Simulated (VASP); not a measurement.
Crystal: GaPt.

```xyz
2
Lattice="-1.8486 1.8486 2.4976 1.8486 -1.8486 2.4976 1.8486 1.8486 -2.4976" Properties=species:S:1:pos:R:3 pbc="T T T"
Ga    0.0000    0.0000    0.0000
Pt    1.8486    0.0000    1.2488
```

The cell was built by a generator and needn't be a form met in nature.

| Property | Result |
| --- | --- |
| Program | VASP 6.6.1 |
| Task | relaxation of cell and atoms |
| Functional | PBE |
| Potentials or basis | VASP PAW PBE potentials, release 64 (Ga_d, Pt) |
| Cutoff | 600 eV |
| k mesh | 10 × 10 × 10 |
| Occupations | methfessel-paxton, width 0.2 eV |
| Spin | no spin polarisation |

At the start: pressure 48.3 GPa; volume 17.07 Å³/atom.

Q: How do energy, volume and symmetry change on relaxing?

A: Over 17 steps the energy falls by 640.2 meV/atom and the volume is 22.72 Å³/atom (+33.1 %); space group I-4m2 (No. 119, to 0.05 Å).

The path:
| step | energy change (eV) | largest force (eV/Å) | pressure (GPa) | volume (Å³) |
| --- | --- | --- | --- | --- |
| 1 | 0.0000 | 0.0000 | 48.25 | 34.14 |
| 2 | -0.0983 | 0.0000 | -12.17 | 66.37 |
| 3 | -1.2742 | 0.0000 | -1.81 | 46.33 |
| 4 | -1.2788 | 0.0000 | -0.56 | 45.68 |
| 5 | -1.2793 | 0.0000 | -0.03 | 45.40 |
| 6 | -1.2791 | 0.0000 | 0.44 | 45.15 |
| 7 | -1.2792 | 0.0000 | 0.43 | 45.16 |
| 8 | -1.2796 | 0.0000 | 0.37 | 45.19 |
| 9 | -1.2797 | 0.0000 | 0.23 | 45.27 |
| 10 | -1.2798 | 0.0000 | -0.09 | 45.42 |
| 11 | -1.2798 | 0.0000 | 0.01 | 45.39 |
| 12 | -1.2798 | 0.0000 | -0.07 | 45.40 |
| 13 | -1.2798 | 0.0000 | 0.02 | 45.40 |
| 14 | -1.2799 | 0.0000 | -0.02 | 45.40 |
| 15 | -1.2799 | 0.0000 | 0.00 | 45.40 |
| 16 | -1.2801 | 0.0000 | 0.03 | 45.42 |
| 17 | -1.2804 | 0.0000 | -0.04 | 45.44 |

Final structure:
```
Ga Pt
1.0
    -2.02344    2.02344    2.77437
     2.02344   -2.02344    2.77437
     2.02344    2.02344   -2.77437
Ga Pt
1 1
Direct
  0.00000 0.00000 0.00000
  0.25000 0.75000 0.50000
```

Caveat: the volume moved by over 15 % at a fixed basis, so the end points are rough.

Run time: the PBE cell relaxation behind this (2 atoms in its input) took 13 min on one MPI rank of AMD EPYC 7R13 (Zen 3). The command was `mpirun -np 1 vasp_std > vasp.out`. The host was shared with other jobs, which can slow a run.
